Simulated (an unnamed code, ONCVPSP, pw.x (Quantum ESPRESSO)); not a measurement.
# Equation-of-state test of one ONCV potential (W (Z = 74))

```
Element                 : W (Z = 74)
Generator               : ONCVPSP 4.0.1.1 (patched build)
Type                    : optimised norm-conserving Vanderbilt (ONCV)
Functional              : PBE
Relativity              : scalar-relativistic
Frozen core             : [Kr] 4d10 4f14
Valence charge          : 14
Reference configuration : 5s2 5p6 5d4.5 6s1.5
Partial waves           : 5s+6s: rc 1.90 bohr, ncon 5, nbas 9, qcut 7.2 1/bohr, 3 projectors, debl 3.6 Ha; 5p: rc 1.60 bohr, ncon 4, nbas 8, qcut 7.1 1/bohr, 2 projectors, debl 3.3 Ha; 5d: rc 1.65 bohr, ncon 5, nbas 10, qcut 6.6 1/bohr, 1 projector
Local potential         : polynomial inside 1.45 bohr (lpopt 5, dvloc0 0 Ha)
Core correction         : none
```

Atomic tests: cutoffs needed: 19 Ha and 24 Ha (the cutoffs (Ha) at which the residual kinetic energy of the hardest occupied pseudo-wave falls to 1 and 0.1 mHa per electron); ghost test: no bound ghost flagged; GHOST(+) flagged for s at 398.6 eV; configuration tests: 1 of 4 tests not solved or not reliable.

Crystal test: fcc W in pw.x 7.5, no spin, 14³ k-points, Fermi–Dirac smearing 0.01 Ry, cutoffs 60/240 Ry. The reference is all-electron LAPW (unnamed code) with the same functional, mesh and smearing; V0 and B0 come from Birch–Murnaghan fits to the pressures at five volumes. Errors are pseudo minus all-electron; Δ is the rms difference of the E(V) curves that follow from these fits, minima aligned, over ±6 % about the mean V0. Mesh and smearing are coarse, so the numbers serve the comparison and aren't converged zero-temperature values; the lattice is a test structure that the element need not adopt.

All-electron: a0 = 4.039 Å (V0 = 16.47 Å³/atom), B0 = 280.9 GPa.

Q: How far does the potential miss the all-electron equation of state?

A: mean pressure error (GPa): -2.86; a0 (Å): 4.025; a0 error (%): -0.34; B0 error (%): +0.3; Δ (meV/atom): 10.4. Atomic configuration tests: 1 of 4 tests not solved or not reliable.

```csv
V (Å³/atom),P all-electron (GPa),P pseudo (GPa)
15.654,15.90,12.49
16.066,7.42,4.31
16.478,-0.06,-2.89
16.890,-6.66,-9.24
17.302,-12.47,-14.83
```

Q: At the middle volume, how do free energy and pressure move when the wave cutoff is lowered (ecutrho kept at four times it)?

A:

| cutoff (Ry) | shift of F (meV/atom) | shift of P (GPa) |
| --- | --- | --- |
| 27 | +2018.8 | -53.12 |
| 36 | +410.7 | -19.80 |
| 48 | +13.5 | -1.65 |

The run at the middle volume (104 k-points, 7 iterations) took about 9.9 s on one core of a shared host (Intel(R) Xeon(R) 6975P-C, 192 threads, 1512 GiB, load 48).
